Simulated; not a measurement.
Input

```yaml
crystal:
  lattice:
    - [0.0, 4.0343699105, 4.0343699105]
    - [4.0343699105, 0.0, 4.0343699105]
    - [4.0343699105, 4.0343699105, 0.0]
  atoms:
    - { symbol: Yb, position: [0.125, 0.125, 0.125] }
    - { symbol: Yb, position: [0.875, 0.875, 0.875] }
hamiltonian:
  xc: lda
  pseudopotentials:
    kind: paw
    paw:
      Yb: "pseudopotentials/Yb.paw"
basis:
  ecutwfc: 420
  fft_grid_basis: typed
kpoints:
  mp_grid: { grid: [11, 11, 11], shift: [0, 0, 0] }
magnetization:
  spin_polarized: false
scf:
  occupations: { method: fermi_dirac, width: 0.1 }
```

Terminal output

```
Warning: the record states the generating functional pbe (its physics header spells it `PBE`), which answers neither for hamiltonian.xc's functional nor for the lda family's — results may be inconsistent (PPs are generated against a specific XC)
band count auto-derived: 30 (N_el = 48.0; filled up to band 24; 29 by the electrons, moments and atoms)
Engine: dft, aarch64-unknown-linux-gnu
Pseudopotentials: kind: paw
Pseudopotential: Yb, paw, valence charge 24, recommended cutoff 420 eV (normal) 
Functional definition: SPW92
  exchange = slater_x
  correlation = pw_c
Crystal: 2 atoms, lattice volume = 131.328 Å³
Basis set: ecut = 420 eV, 2637 PW (Γ)
Bands: 30, of which v1, the nominal top of the filled ones, is band 24 counted from 1 (23 counted from 0)
Symmetry: 48 space group operations
Space group: Fd-3m (ITA 227), of the structure as read, at distance tolerance 5.1e-5 Å
k-points: 56 of 1331
Non-local potential: Yb, projectors of the file, l = 0: 3, l = 1: 2, l = 2: 2, l = 3: 3
PAW form: soft (Blöchl's): semilocal exchange-correlation on the pseudo side does not see the compensation charge
PAW frozen core: Yb, regenerated for the run's functional, and the local potential with it (the file was generated under x = pbe(κ = 0.804, μ = 0.2195149727645171), c = pbe(β = 0.06672455060314922))
PAW one-centre angular grid: Yb, 590 points (default); XC on 64 Gauss nodes
Initial density: superposition of atomic densities (neutral atoms: chi_scale 0, normalization atom), corrected by the library's trained network
Initial wavefunctions: pseudopotential atomic-orbital guess
Functional: x = slater, c = lda
SCF iter   1: F=—  HF=-27118.654827 eV  |F-HF|=—  |Δ(HF+E_count)|=         —  Δρ=1.20e-2  dr2=1.92e-1  ethr=1.77e-3  ⟨swp⟩=5.1  Hψ=6483  notcnv=0
SCF iter   2: F=—  HF=-27122.672750 eV  |F-HF|=—  |Δ(HF+E_count)|=    4.02e0  Δρ=3.38e-1  dr2=1.28e2  ethr=4.01e-4  ⟨swp⟩=6.0  Hψ=6619  notcnv=0  defer=10  recentre
SCF iter   3: F=—  HF=-27118.643578 eV  |F-HF|=—  |Δ(HF+E_count)|=    4.03e0  Δρ=1.07e-2  dr2=1.54e-1  ethr=4.01e-4  ⟨swp⟩=4.7  Hψ=6212  notcnv=0
SCF iter   4: F=—  HF=-27118.636821 eV  |F-HF|=—  |Δ(HF+E_count)|=   6.76e-3  Δρ=9.65e-3  dr2=1.24e-1  ethr=3.21e-4  ⟨swp⟩=1.5  Hψ=2238  notcnv=0
SCF iter   5: F=—  HF=-27118.623256 eV  |F-HF|=—  |Δ(HF+E_count)|=   1.36e-2  Δρ=6.94e-3  dr2=6.67e-2  ethr=2.59e-4  ⟨swp⟩=1.1  Hψ=1685  notcnv=0
SCF iter   6: F=—  HF=-27118.614895 eV  |F-HF|=—  |Δ(HF+E_count)|=   8.36e-3  Δρ=3.60e-3  dr2=1.72e-2  ethr=1.39e-4  ⟨swp⟩=1.2  Hψ=1708  notcnv=0
SCF iter   7: F=—  HF=-27118.612656 eV  |F-HF|=—  |Δ(HF+E_count)|=   2.24e-3  Δρ=7.11e-4  dr2=1.81e-4  ethr=3.59e-5  ⟨swp⟩=2.4  Hψ=3013  notcnv=0
SCF iter   8: F=—  HF=-27118.612755 eV  |F-HF|=—  |Δ(HF+E_count)|=   9.94e-5  Δρ=6.37e-4  dr2=3.30e-4  ethr=3.76e-7  ⟨swp⟩=2.0  Hψ=3065  notcnv=0
SCF iter   9: F=—  HF=-27118.612931 eV  |F-HF|=—  |Δ(HF+E_count)|=   1.75e-4  Δρ=1.08e-3  dr2=1.33e-3  ethr=3.76e-7  ⟨swp⟩=2.0  Hψ=2583  notcnv=0  recentre
SCF iter  10: F=—  HF=-27118.612777 eV  |F-HF|=—  |Δ(HF+E_count)|=   1.54e-4  Δρ=1.83e-4  dr2=3.83e-5  ethr=3.76e-7  ⟨swp⟩=2.1  Hψ=2577  notcnv=0
SCF iter  11: F=—  HF=-27118.612807 eV  |F-HF|=—  |Δ(HF+E_count)|=   3.07e-5  Δρ=5.06e-4  dr2=3.10e-4  ethr=7.97e-8  ⟨swp⟩=2.0  Hψ=2470  notcnv=0  recentre
SCF iter  12: F=—  HF=-27118.612785 eV  |F-HF|=—  |Δ(HF+E_count)|=   2.23e-5  Δρ=2.78e-4  dr2=9.33e-5  ethr=7.97e-8  ⟨swp⟩=2.1  Hψ=2562  notcnv=0
SCF iter  13: F=—  HF=-27118.612777 eV  |F-HF|=—  |Δ(HF+E_count)|=   8.22e-6  Δρ=8.92e-5  dr2=9.97e-6  ethr=7.97e-8  ⟨swp⟩=1.0  Hψ=1680  notcnv=0
SCF iter  14: F=-27118.612776 eV  HF=-27118.612776 eV  |F-HF|=2.19e-8  |Δ(HF+E_count)|=   1.15e-6  Δρ=6.53e-6  dr2=4.29e-8  ethr=2.08e-10  ⟨swp⟩=3.3  Hψ=6917  notcnv=0
SCF 1 converged in 14 iterations: F = -27118.612776 eV  dr2 = 4.29e-8
SCF converged after 14 iterations
Free energy (F): -27118.612776 eV
Harris-Foulkes:  -27118.612776 eV  (|F-HF|=2.19e-8)
Internal energy: -27118.457228 eV  (E = F + TS)
E sigma→0 (E₀):  -27118.535002 eV
Entropy (-TS):   -0.155548 eV (-77.774 meV/atom)
Fermi energy:    4.531237 eV
--- Per-component energies (eV) ---
  E_band       = -307.919762
  E_kinetic    = 697.018448
  E_local      = -15761.505037  (includes V_loc(G=0)·N_el)
  E_nonlocal   = 1144.190103
  E_hartree    = 6904.345453
  E_xc         = -315.202652
  E_vxc        = -394.715889  (∫ρ·V_xc dr)
  E_paw        = -14254.355626  (= ΣΔE_a)
  E_vpaw       = 198.430568  (= ΣTr[D̂ρ^β])
  E_aug_tail   = 0.000005  (compensation charges beyond the density's cutoff)
  E_ewald      = -5537.315452
  E_core_change = 4.367531  (= ΣΔE_core)
  E_smearing   = -0.155548  (= −TS)
  E_closure    = 0.000000  (closes the sum)
  Σ components = -27118.612776   (vs F -27118.612776, Δ=0.00e0)
```

Launched by

```sh
dft run input.yaml --threads 2 --pin off --max-ram 5120MiB --backend cpu --events-out ev --progress --plain --runs-dir out
```

On 2 threads of Arm Neoverse V1 (shared host) this took about 8.4 s of wall time and 16 s of CPU time.
